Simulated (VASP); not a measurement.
## VASP 6.6.1, PBE single-point calculation, CdO (wurtzite)

INCAR

```
IBRION = -1
GGA = PE
NSW = 0
ENCUT = 520
LASPH = .TRUE.
LCHARG = .FALSE.
PREC = Accurate
LWAVE = .FALSE.
SIGMA = 0.02
NELM = 120
ISMEAR = -1
LREAL = .FALSE.
EDIFF = 1E-7
ISIF = 2
NBANDS = 26
```

KPOINTS

```
KPOINTS created by Atomic Simulation Environment
0
Gamma
12 12 4
0 0 0
```

KPOINTS_OPT

```
special points
7
Reciprocal
0.0000000000 0.0000000000 0.0000000000 1
0.5000000000 0.0000000000 0.0000000000 1
0.3333333333 0.3333333333 0.0000000000 1
0.0000000000 0.0000000000 0.5000000000 1
0.5000000000 0.0000000000 0.5000000000 1
0.3333333333 0.3333333333 0.5000000000 1
0.0000000000 0.0000000000 -0.0330400000 1
```

POSCAR

```
Cd O
 1.0000000000000000
     3.6500696507745518    0.0000000000000000    0.0000000000000000
    -1.8250348253872759    3.1610530431533563   -0.0000000000000000
     0.0000000000000000    0.0000000000000000    5.6349861385851181
 Cd  O
   2   2
Cartesian
 -0.0000000000000000  2.1073686954355706 -0.0534258643625879
  1.8250348253872757  1.0536843477177853  2.7640672049299710
 -0.0000000000000000  2.1073686954355706  2.1665456663320075
  1.8250348253872757  1.0536843477177853  4.9840387356245657
```

VASP ran with the recommended PBE PAW datasets (36 valence electrons in the cell).

Command

```
mpirun -np 1 vasp_std
```

OSZICAR

```
N       E                     dE             d eps       ncg     rms          rms(c)
DAV:   1     0.292730331743E+03    0.29273E+03   -0.19597E+04  2964   0.138E+03
DAV:   2    -0.307122621542E+01   -0.29580E+03   -0.28180E+03  3210   0.371E+02
DAV:   3    -0.192904107124E+02   -0.16219E+02   -0.16103E+02  3318   0.932E+01
DAV:   4    -0.193989987278E+02   -0.10859E+00   -0.10849E+00  3142   0.756E+00
DAV:   5    -0.193993908274E+02   -0.39210E-03   -0.39210E-03  3162   0.427E-01    0.163E+01
DAV:   6    -0.153942710213E+02    0.40051E+01   -0.11716E+01  3908   0.491E+01    0.122E+01
DAV:   7    -0.154365136580E+02   -0.42243E-01   -0.27391E+00  2966   0.135E+01    0.673E+00
DAV:   8    -0.154099336258E+02    0.26580E-01   -0.42122E-01  2990   0.443E+00    0.157E+00
DAV:   9    -0.153833467804E+02    0.26587E-01   -0.60525E-02  3796   0.231E+00    0.219E-01
DAV:  10    -0.153842714883E+02   -0.92471E-03   -0.81784E-03  2990   0.754E-01    0.107E-01
DAV:  11    -0.153846424988E+02   -0.37101E-03   -0.12977E-03  3128   0.316E-01    0.134E-01
DAV:  12    -0.153845708759E+02    0.71623E-04   -0.39835E-04  3170   0.200E-01    0.288E-02
DAV:  13    -0.153845706913E+02    0.18467E-06   -0.24929E-05  3028   0.411E-02    0.801E-03
DAV:  14    -0.153845722890E+02   -0.15977E-05   -0.69729E-06  3112   0.220E-02    0.281E-03
DAV:  15    -0.153845723338E+02   -0.44776E-07   -0.44810E-07  3136   0.714E-03
   1 F= -.15384572E+02 E0= -.15384481E+02  d E =-.182263E-03
       N       E                     dE             ncg
DAV:   1     0.398617991120E+04   -0.47088E+04      364
DAV:   2     0.199690218519E+04   -0.19893E+04      406
DAV:   3     0.190194098617E+04   -0.94961E+02      402
DAV:   4     0.190139579106E+04   -0.54520E+00      396
DAV:   5     0.190139356755E+04   -0.22235E-02      402
DAV:   6     0.190139355339E+04   -0.14163E-04      402
DAV:   7     0.190139355327E+04   -0.11493E-06      374
DAV:   8     0.190139355327E+04   -0.35016E-09      278
```

From OUTCAR

```
k-points           NKPTS =     57   k-points in BZ     NKDIM =     57   number of bands    NBANDS=     26

   NELECT =      36.0000    total number of electrons

   dimension x,y,z NGX =    28 NGY =   28 NGZ =   42
   dimension x,y,z NGXF=    56 NGYF=   56 NGZF=   84

  energy-cutoff  :      520.00
  volume of cell :       65.02
      direct lattice vectors                 reciprocal lattice vectors
     3.650069651  0.000000000  0.000000000     0.273967375  0.158175138  0.000000000
    -1.825034825  3.161053043  0.000000000     0.000000000  0.316350275  0.000000000
     0.000000000  0.000000000  5.634986139     0.000000000  0.000000000  0.177462726

 k-points in reciprocal lattice and weights: KPOINTS created by Atomic Simulation Env
   0.00000000  0.00000000  0.00000000       0.002
   0.08333333  0.00000000  0.00000000       0.010
   0.16666667  0.00000000  0.00000000       0.010
   0.25000000 -0.00000000  0.00000000       0.010
   0.33333333  0.00000000  0.00000000       0.010
   0.41666667 -0.00000000  0.00000000       0.010
   0.50000000 -0.00000000  0.00000000       0.005
   0.08333333  0.08333333  0.00000000       0.010
   ...

 E-fermi :   0.4389

 k-point     1 :       0.0000    0.0000    0.0000
  band No.  band energies     occupation
      1     -16.4720      2.00000
      2     -16.1709      2.00000
      3      -6.5979      2.00000
      4      -6.5979      2.00000
      5      -6.4481      2.00000
      6      -6.4424      2.00000
      7      -6.4424      2.00000
      8      -5.8263      2.00000
      9      -5.8263      2.00000
     10      -5.5542      2.00000
     11      -5.5542      2.00000
     12      -5.3583      2.00000
     13      -3.5092      2.00000
     14      -0.2152      2.00000
     15      -0.2152      2.00000
     16       0.2019      1.99999
     17       0.3292      1.99175
     18       0.4264      1.30189
     19       0.4264      1.30187
     20       4.4664      0.00000
     21       7.2677      0.00000
     22      12.0322      0.00000
     23      12.0322      0.00000
     24      12.8524      0.00000
     25      12.8524      0.00000
     26      13.8647      0.00000

 k-point     2 :       0.0833    0.0000    0.0000
  band No.  band energies     occupation
      1     -16.4552      2.00000
      2     -16.1644      2.00000
      3      -6.5964      2.00000
      4      -6.5729      2.00000
      5      -6.4296      2.00000
      6      -6.4143      2.00000
      7      -6.4093      2.00000
      8      -5.8400      2.00000
      9      -5.8293      2.00000
     10      -5.6132      2.00000
     11      -5.5497      2.00000
     12      -5.3068      2.00000
     13      -3.4435      2.00000
     14      -0.4486      2.00000
     15      -0.2968      2.00000
     16      -0.2589      2.00000
     17       0.2461      1.99987
     18       0.3776      1.91091
     19       1.0091      0.00000
     20       4.7038      0.00000
     21       7.2956      0.00000
     22      11.2287      0.00000
     23      11.9777      0.00000
     24      12.4342      0.00000
     25      13.0280      0.00000
     26      14.0072      0.00000

 k-point     3 :       0.1667    0.0000    0.0000
  band No.  band energies     occupation
      1     -16.4092      2.00000
      2     -16.1475      2.00000
      3      -6.5752      2.00000
      4      -6.5086      2.00000
      5      -6.3860      2.00000
      6      -6.3296      2.00000
      7      -6.3156      2.00000
      8      -5.8763      2.00000
      9      -5.8291      2.00000
     10      -5.7033      2.00000
     11      -5.5390      2.00000
     12      -5.2337      2.00000
     13      -3.2604      2.00000
     14      -1.0733      2.00000
     15      -0.7437      2.00000
     16      -0.5194      2.00000
     17       0.1456      2.00000
     18       0.2404      1.99990
     19       1.7382      0.00000
     20       5.3015      0.00000
     21       7.3778      0.00000
     22       9.9532      0.00000
     23      11.5585      0.00000
     24      11.9364      0.00000
     25      13.2964      0.00000
     26      13.3437      0.00000

 k-point     4 :       0.2500   -0.0000    0.0000
  band No.  band energies     occupation
      1     -16.3445      2.00000
      2     -16.1269      2.00000
      3      -6.5285      2.00000
      4      -6.4339      2.00000
      5      -6.3041      2.00000
      6      -6.2075      2.00000
      7      -6.1798      2.00000
      8      -5.9168      2.00000
      9      -5.8045      2.00000
     10      -5.7616      2.00000
     11      -5.5267      2.00000
     12      -5.1886      2.00000
     13      -3.0089      2.00000
     14      -1.7787      2.00000
     15      -1.2607      2.00000
     16      -0.8260      2.00000
     17      -0.0168      2.00000
     18       0.0449      2.00000
     19       2.5536      0.00000
     20       6.0411      0.00000
     21       7.5022      0.00000
     22       8.7713      0.00000
     23      10.7130      0.00000
     24      11.9808      0.00000
     25      12.2183      0.00000
     26      13.3049      0.00000

 k-point     5 :       0.3333    0.0000    0.0000
  band No.  band energies     occupation
      1     -16.2761      2.00000
      2     -16.1108      2.00000
      3      -6.4921      2.00000
      4      -6.3803      2.00000
      5      -6.1787      2.00000
      6      -6.0556      2.00000
      7      -6.0354      2.00000
      8      -5.9407      2.00000
      9      -5.7564      2.00000
     10      -5.7428      2.00000
     11      -5.5153      2.00000
     12      -5.1846      2.00000
     13      -2.8406      2.00000
     14      -2.3747      2.00000
     15      -1.7116      2.00000
     16      -1.1401      2.00000
     17      -0.2269      2.00000
     18      -0.1601      2.00000
     19       3.4317      0.00000
     20       6.7176      0.00000
     21       7.4686      0.00000
     22       7.9113      0.00000
     23      10.0734      0.00000
     24      11.3326      0.00000
     25      12.0812      0.00000
     26      13.1053      0.00000

 k-point     6 :       0.4167   -0.0000    0.0000
  band No.  band energies     occupation
      1     -16.2207      2.00000
      2     -16.1050      2.00000
      3      -6.4840      2.00000
      4      -6.3561      2.00000
      5      -6.0817      2.00000
      6      -5.9738      2.00000
      7      -5.9265      2.00000
      8      -5.8510      2.00000
      9      -5.6680      2.00000
     10      -5.6587      2.00000
     11      -5.5064      2.00000
     12      -5.2491      2.00000
     13      -3.0679      2.00000
     14      -2.6139      2.00000
     15      -1.8721      2.00000
     16      -1.3781      2.00000
     17      -0.4360      2.00000
     18      -0.3166      2.00000
     19       4.3004      0.00000
     20       6.6853      0.00000
     21       7.2314      0.00000
     22       7.8118      0.00000
     23       9.6954      0.00000
     24      10.8731      0.00000
     25      12.1818      0.00000
     26      12.9154      0.00000

 k-point     7 :       0.5000   -0.0000    0.0000
  band No.  band energies     occupation
      1     -16.1978      2.00000
      2     -16.1055      2.00000
      3      -6.4850      2.00000
      4      -6.3503      2.00000
      5      -6.0506      2.00000
      6      -5.9800      2.00000
      7      -5.8866      2.00000
      8      -5.7725      2.00000
      9      -5.6331      2.00000
     10      -5.5031      2.00000
     11      -5.4862      2.00000
     12      -5.3862      2.00000
     13      -3.2187      2.00000
     14      -2.7194      2.00000
     15      -1.8399      2.00000
     16      -1.4676      2.00000
     17      -0.5343      2.00000
     18      -0.3754      2.00000
     19       4.8185      0.00000
     20       6.1744      0.00000
     21       7.5069      0.00000
     22       7.6912      0.00000
     23       9.5747      0.00000
     24      10.7665      0.00000
     25      12.2258      0.00000
     26      12.8405      0.00000

 k-point     8 :       0.0833    0.0833    0.0000
  band No.  band energies     occupation
      1     -16.4239      2.00000
      2     -16.1527      2.00000
      3      -6.5812      2.00000
      4      -6.5312      2.00000
      5      -6.3908      2.00000
      6      -6.3772      2.00000
      7      -6.3352      2.00000
      8      -5.8620      2.00000
      9      -5.8334      2.00000
     10      -5.6809      2.00000
     11      -5.5426      2.00000
     12      -5.2512      2.00000
     13      -3.3188      2.00000
     14      -0.7788      2.00000
     15      -0.7691      2.00000
     16      -0.3966      2.00000
     17       0.1804      2.00000
     18       0.2717      1.99953
     19       1.5390      0.00000
     20       5.1205      0.00000
     21       7.3520      0.00000
     22      10.3820      0.00000
     23      11.3538      0.00000
     24      12.4522      0.00000
     25      12.9790      0.00000
     26      13.8417      0.00000

 ...

  Total        2.0421731      2.0421731      2.0254151      0.0000000      0.0000000     -0.0000000
  in kB       50.3242538     50.3242538     49.9112945      0.0000000      0.0000000     -0.0000000
  external PRESSURE =      50.1866007 kB  Pullay stress =       0.0000000 kB

 POSITION                                       TOTAL-FORCE (eV/Angst)
 -----------------------------------------------------------------------------------
      0.00000      2.10737      5.58156         0.000000      0.000000     -0.008878
      1.82503      1.05368      2.76407        -0.000000     -0.000000     -0.008878
      0.00000      2.10737      2.16655        -0.000000     -0.000000      0.008878
      1.82503      1.05368      4.98404        -0.000000      0.000000      0.008878
 -----------------------------------------------------------------------------------
    total drift:                                0.000000      0.000000      0.000810

  FREE ENERGIE OF THE ION-ELECTRON SYSTEM (eV)
  ---------------------------------------------------
  free  energy   TOTEN  =       -15.3845723338 eV

  energy  without entropy=      -15.3843900706  energy(sigma->0) =      -15.38448120
```

The gap between bands v and c is 0.00 eV. The least direct gap is 0.00 eV and the pressure is 5.0 GPa.

Band v is the last that the valence electrons fill when counted band by band, and c is the next.

The run took about 65 s on one core of a shared host (Intel Xeon Platinum 8488C) and held 0.26 GiB at most.
